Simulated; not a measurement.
## Si3GeO8: vibrational free energy, entropy and heat capacity

Computed with DFT PBE, scalar-relativistic, plane waves, PAW. Plane waves to 420 eV; Γ-centred k mesh 6×6×4; fixed occupations. No spin polarisation. Phonons by linear response, acoustic sum rule imposed.

Relaxed structure:
```
Si Ge O
1.0
     3.02469   -3.05070    0.00000
     3.02469    3.05070    0.00000
     0.00000    0.00000    5.49414
Si Ge O
3 1 8
Direct
  0.00000 0.00000 0.74576
  0.00000 0.00000 0.25424
  0.50000 0.50000 0.50000
  0.50000 0.50000 0.00000
  0.69750 0.69750 0.73799
  0.69750 0.69750 0.26201
  0.81544 0.18456 0.00000
  0.80726 0.19274 0.50000
  0.30250 0.30250 0.73799
  0.30250 0.30250 0.26201
  0.18456 0.81544 0.00000
  0.19274 0.80726 0.50000
```

The cell was found from a structure generator's guess, not taken from experiment. The q mesh is coarse, so values between its points are rough.

Force constants from linear response on a 2×2×1 q mesh, interpolated to a fine mesh.

Q: What is the zero-point energy per atom?

A: 96.2 meV.

Q: How large are the vibrational entropy and heat capacity at 300 K?

A: S = 1.27 k_B and C_V = 1.85 k_B per atom, 62 % of the Dulong–Petit value.

Q: Tabulate them against temperature.

A:
```
T (K)  F_vib (meV/atom)  S (k_B/atom)  C_V (k_B/atom)
  100              95.9          0.14            0.36
  200              92.7          0.65            1.21
  300              84.4          1.27            1.85
  400              70.8          1.86            2.23
  500              52.5          2.39            2.46
  600              29.9          2.85            2.61
  700               3.5          3.26            2.70
  800             -26.2          3.62            2.77
  900             -58.9          3.95            2.81
 1000             -94.2          4.25            2.85
```

The PBE phonon run behind this took 14 min (wall time) on one thread of AMD EPYC 9R45 (Zen 5), with a peak memory of 1.8 GiB. The command was `dft run input.yaml --threads 1 --pin off --max-ram 2560MiB --backend cpu --events-out ev --progress --plain --runs-dir out`. The host was shared, and the program was a development build.
